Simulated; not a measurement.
The calculation used DFT PBE, scalar-relativistic, plane waves, PAW. All cells share a 420 eV cutoff and Γ-centred k meshes spaced at most about 0.3 Å⁻¹ (about 0.25 or finer for metals, 2π included). No spin polarisation.

Each guess is relaxed in cell and atoms at zero pressure, on a coarse mesh first where it starts far from rest and then on a converged one. The steps can't lower the symmetry of the start, but it can rise. Energies are static (0 K, no zero-point motion).

Two unrelaxed guesses for Si₂Se:

A.

```
CELL_PARAMETERS angstrom
-3.26705 3.26705 2.52247
3.26705 -3.26705 2.52247
3.26705 3.26705 -2.52247
ATOMIC_POSITIONS crystal
Si 0.66700 0.16700 0.83400
Si 0.16700 0.33300 0.50000
Si 0.33300 0.83300 0.16600
Si 0.83300 0.66700 0.50000
Se 0.25000 0.25000 0.00000
Se 0.75000 0.75000 0.00000
```

B.

```
CELL_PARAMETERS angstrom
4.59286 0.00000 0.00000
0.00000 4.59286 0.00000
0.00000 0.00000 6.37657
ATOMIC_POSITIONS crystal
Si 0.50000 0.50000 0.64632
Si 0.50000 0.50000 0.14632
Si 0.50000 0.50000 0.35368
Si 0.50000 0.50000 0.85368
Se 0.00000 0.50000 0.00000
Se 0.50000 0.00000 0.50000
```

**Question.** Do they relax into the same structure? If not, which is lower?

**Answer.** No. A ends lower, by 0.47 eV/atom. A: I4/mcm at 17.9 Å³/atom → P4/mmm at 19.3 Å³/atom; B: P4_2/mmc at 22.4 Å³/atom → P4_2/mmc at 33.6 Å³/atom. Counting Se atoms around Si (those within 1.25 times the shortest such distance or 1.15 times the sum of covalent radii; the shortest distance is added where it is long for a bond), the end of A has Si 4 from 2.9 Å and the end of B has Si 2. The end of A holds Si–Si nets (shortest 2.54 Å); the end of B holds Si–Si chains (shortest 2.35 Å). End of A. Conventional cell: a = 3.588 Å, c = 4.488 Å. Si is surrounded by 4 Si at 2.54 Å and 4 Se at 2.87 Å; Se has 8 Si at 2.87 Å and 4 Se at 3.59 Å. End of B. Conventional cell: a = 4.593 Å, c = 9.558 Å. Around Si lie 2 Si at 2.35–2.43 Å and 2 Se at 2.58 Å; Se is surrounded by 4 Si at 2.58 Å.

Ends held by symmetry can be saddle points. Neither end is the lowest form computed: that has space group C2/m (No. 12) and lies 0.33 eV/atom below the better end. Even the lowest of the cells shown lies +0.38 eV/atom against the elements. Some types were kept out of the candidates beforehand, so the set may lack a known form.
